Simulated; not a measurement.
An input:

```yaml
crystal:
  lattice:
    - [6.1415553587, 0.0, 0.0]
    - [-3.0707776793, 5.3187429593, 0.0]
    - [0.0, 0.0, 3.6322608312]
  atoms:
    - { symbol: Na, position: [1.0, 0.0, 0.0] }
    - { symbol: Na, position: [0.3333333333, 0.6666666667, 0.5] }
    - { symbol: Na, position: [0.6666666667, 0.3333333333, 0.5] }
hamiltonian:
  xc: pbesol
  pseudopotentials:
    kind: paw
    paw:
      Na: "pseudopotentials/Na.paw"
basis:
  ecutwfc: 420
  fft_grid_basis: typed
kpoints:
  mp_grid: { grid: [7, 7, 10], shift: [0, 0, 0] }
magnetization:
  spin_polarized: false
scf:
  occupations: { method: fermi_dirac, width: 0.1 }
  lower_state_search: "off"
output:
  stress: true
```

and its output:

```
Warning: the record states the generating functional pbe (its physics header spells it `PBE`), which answers neither for hamiltonian.xc's functional nor for the pbesol family's — results may be inconsistent (PPs are generated against a specific XC)
Engine: dft, aarch64-unknown-linux-gnu
Pseudopotentials: kind: paw
Pseudopotential: Na, paw, valence charge 9, recommended cutoff 420 eV (normal) 
Functional definition: PBEsol
  exchange = pbesol_x
  correlation = pbesol_c
Crystal: 3 atoms, lattice volume = 118.649 Å³
Basis set: ecut = 420 eV, 2299 PW (Γ)
Bands: 18, of which v1, the nominal top of the filled ones, is band 14 counted from 1 (13 counted from 0)
Symmetry: 24 space group operations
Space group: P6/mmm (ITA 191), of the structure as read, at distance tolerance 4.9e-5 Å
k-points: 48 of 490
Non-local potential: Na, projectors of the file, l = 0: 3, l = 1: 2, l = 2: 1
PAW form: soft (Blöchl's): semilocal exchange-correlation on the pseudo side does not see the compensation charge
PAW frozen core: Na, regenerated for the run's functional, and the local potential with it (the file was generated under x = pbe(κ = 0.804, μ = 0.2195149727645171), c = pbe(β = 0.06672455060314922))
PAW one-centre angular grid: Na, 110 points (default); XC on 64 Gauss nodes
Initial density: superposition of atomic densities (neutral atoms: chi_scale 0, normalization atom), corrected by the library's trained network
Initial wavefunctions: pseudopotential atomic-orbital guess
Functional: x = pbesol(κ = 0.804, μ = 0.12345679012345678), c = pbesol(β = 0.046)
SCF iter   1: F=—  HF=-4427.580131 eV  |F-HF|=—  |Δ(HF+E_count)|=         —  Δρ=1.48e-3  dr2=1.20e-3  ethr=1.77e-3  ⟨swp⟩=4.1  Hψ=3582  notcnv=0
SCF iter   2: F=—  HF=-4427.577917 eV  |F-HF|=—  |Δ(HF+E_count)|=   2.21e-3  Δρ=6.11e-4  dr2=3.01e-4  ethr=4.43e-6  ⟨swp⟩=2.4  Hψ=1909  notcnv=0
SCF iter   3: F=—  HF=-4427.577870 eV  |F-HF|=—  |Δ(HF+E_count)|=   4.68e-5  Δρ=2.01e-4  dr2=4.30e-5  ethr=1.12e-6  ⟨swp⟩=2.0  Hψ=1440  notcnv=0
SCF iter   4: F=—  HF=-4427.577927 eV  |F-HF|=—  |Δ(HF+E_count)|=   5.71e-5  Δρ=3.93e-4  dr2=7.11e-5  ethr=1.59e-7  ⟨swp⟩=2.0  Hψ=1509  notcnv=0  recentre
SCF iter   5: F=—  HF=-4427.577860 eV  |F-HF|=—  |Δ(HF+E_count)|=   6.70e-5  Δρ=8.47e-5  dr2=1.00e-5  ethr=1.59e-7  ⟨swp⟩=2.0  Hψ=1442  notcnv=0
SCF iter   6: F=—  HF=-4427.577859 eV  |F-HF|=—  |Δ(HF+E_count)|=   1.15e-6  Δρ=1.53e-5  dr2=6.31e-7  ethr=3.72e-8  ⟨swp⟩=2.0  Hψ=1510  notcnv=0
SCF iter   7: F=-4427.577859 eV  HF=-4427.577859 eV  |F-HF|=1.73e-8  |Δ(HF+E_count)|=   5.69e-8  Δρ=3.01e-6  dr2=2.88e-8  ethr=3.70e-10  ⟨swp⟩=2.7  Hψ=3098  notcnv=0
SCF 1 converged in 7 iterations: F = -4427.577859 eV  dr2 = 2.88e-8
SCF converged after 7 iterations
Free energy (F): -4427.577859 eV
Harris-Foulkes:  -4427.577859 eV  (|F-HF|=1.73e-8)
Internal energy: -4427.521337 eV  (E = F + TS)
E sigma→0 (E₀):  -4427.549598 eV
Entropy (-TS):   -0.056522 eV (-18.841 meV/atom)
Fermi energy:    1.461668 eV
--- Per-component energies (eV) ---
  E_band       = -728.811697
  E_kinetic    = 360.102991
  E_local      = -4389.186759  (includes V_loc(G=0)·N_el)
  E_nonlocal   = 347.458858
  E_hartree    = 1607.805967
  E_xc         = -112.603305
  E_vxc        = -145.528245  (∫ρ·V_xc dr)
  E_paw        = -760.377141  (= ΣΔE_a)
  E_vpaw       = -117.275554  (= ΣTr[D̂ρ^β])
  E_aug_tail   = -0.000075  (compensation charges beyond the density's cutoff)
  E_ewald      = -1480.885954
  E_core_change = 0.164081  (= ΣΔE_core)
  E_smearing   = -0.056522  (= −TS)
  E_closure    = -0.000000  (closes the sum)
  Σ components = -4427.577859   (vs F -4427.577859, Δ=0.00e0)
--- Stress (GPa, compression-positive) ---
       -0.562756      -0.000000       0.000000
       -0.000000      -0.562756       0.000000
        0.000000       0.000000      -0.391527
  P = ⅓ Tr σ = -0.5057 GPa (-5.057 kbar)
```

Timing: the PBEsol equation of state behind this (3 atoms in its input) needed 2 s on 2 threads (processor not recorded). The program was a development build.
